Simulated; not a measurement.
The system is HgS.

```
Hg S
1.0
     3.71869    0.00000    0.00000
     0.00000    3.71869    0.00000
     0.00000    0.00000    3.71869
Hg S
1 1
Direct
  0.00000 0.00000 0.00000
  0.50000 0.50000 0.50000
```

The cell was built by a generator and needn't be a form met in nature.

| Property | Result |
| --- | --- |
| Program | unnamed code |
| Task | relaxation of cell and atoms |
| Functional | B3LYP |
| Potentials or basis | built-in PAW |
| Cutoff | 420 eV (not typed: the program's choice for these potentials) |
| k mesh | 4 × 4 × 4 |
| Occupations | fermi-dirac, width 0.05 eV |
| Spin | no spin polarisation |

At the start: volume 25.71 Å³/atom.

Where does the relaxation end?

It ends after 7 steps and the volume is 21.62 Å³/atom (-15.9 %); space group Pm-3m (No. 221, to 0.05 Å).

The path:
```csv
step,energy change (eV),largest force (eV/Å),volume (Å³)
1,0.0000,0.0000,51.42
2,-0.1988,0.0000,44.26
3,-0.2027,0.0000,42.76
4,-0.2035,0.0000,43.27
5,-0.2004,0.0000,43.27
6,-0.2005,0.0000,43.23
7,-0.2005,0.0000,43.23
```

Final structure:
```
CELL_PARAMETERS angstrom
3.50965 0.00000 0.00000
0.00000 3.50965 0.00000
0.00000 0.00000 3.50965
ATOMIC_POSITIONS crystal
Hg 0.00000 0.00000 0.00000
S 0.50000 0.50000 0.50000
```

Caveat: the k mesh is coarse (spacing up to 0.42 Å⁻¹), so the values aren't converged, least of all with exact exchange; the volume moved by over 15 %; the plane-wave basis is chosen anew once the cell has moved, so the energies of steps on either side of that aren't comparable; the PAW data sets come from PBE, with cores solved anew for the run's functional, which leaves a small shift of forces and pressure.

Timing: the B3LYP cell relaxation behind this (2 atoms in its input) took 58 s of wall time on one NVIDIA H100 GPU, with 2 threads of AMD EPYC 7R13 (Zen 3). The host was shared, so the time is rough. The program was a development build.
